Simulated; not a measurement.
ThB₆ under several functionals and dispersion corrections (calculated)

Starting cell:

Space group Pm-3m (No. 221). a = 4.093 Å, b = 4.093 Å, c = 4.093 Å, α = 90.00°, β = 90.00°, γ = 90.00°
| atom | site | symmetry | x | y | z |
| --- | --- | --- | --- | --- | --- |
| Th | 1a | m-3m | 0.0000 | 0.0000 | 0.0000 |
| B | 6f | 4m.m | 0.1972 | 0.5000 | 0.5000 |

Plane waves and PAW, scalar-relativistic (no spin–orbit coupling), 6×6×6 k-mesh. No spin polarisation. In the setting of the table the starting cell (space group Pm-3m) has 4.093 × 4.093 × 4.093 Å. Each functional was followed to zero pressure with shape and atoms relaxed, then fitted over four more volumes from -4 to +6 % of it, the range differing by functional. The measured volume is 9.80 Å³/atom.

What cell, stiffness and gap does each give?


| functional | V0 (Å³/atom) | against the measured volume (%) | cell | B0 (GPa) | B′ from the pressures | gap on the mesh | cutoff (eV) |
| --- | --- | --- | --- | --- | --- | --- | --- |
| BLYP | 10.17 | +3.8 | 4.144 × 4.144 × 4.144 Å | 185 | 3.8 | zero (metallic on this mesh) | 420 |
| LDA | 9.53 | -2.7 | 4.056 × 4.056 × 4.056 Å | 214 | 3.7 | zero (metallic on this mesh) | 420 |

The volumes span 6.7 %, from LDA to BLYP; the larger cell is the softer one (185 against 214 GPa). Nearest to the measured volume is LDA (-2.7 %); the calculation has no thermal expansion or zero-point motion. Of 3 runs of this kind 1 is left out: 1 is in doubt (a loose fit, a gap or moment that comes and goes along the fit, no cell at zero pressure, a state that may not be the lowest or a known fault).

Caveats: stress loosely converged; the cell was built from a structure type's sites at the measured volume.

Points behind the fit for LDA:

```
V (Å³/atom)  E − Emin (meV/atom)  P (GPa)
      9.340                 2.66     4.50
      9.531                 0.00     0.02
      9.722                 2.45    -4.05
      9.912                 9.51    -7.75
     10.103                20.76   -11.12
```

Wall-clock times with 7 atoms in the input, where recorded: LDA relaxation (6 runs), 0.98 to 1.2 s each; BLYP relaxation (6 runs), 0.83 to 1.1 s each. They ran on 8 threads of Arm Neoverse V2. Launch command: `dft run input.yaml --threads 8 --pin off --max-ram 12288MiB --backend cpu --events-out ev --progress --plain --runs-dir out`. The times give a sense of scale, and aren't a controlled comparison. The hosts were shared, so the times are rough. The program was a development build.
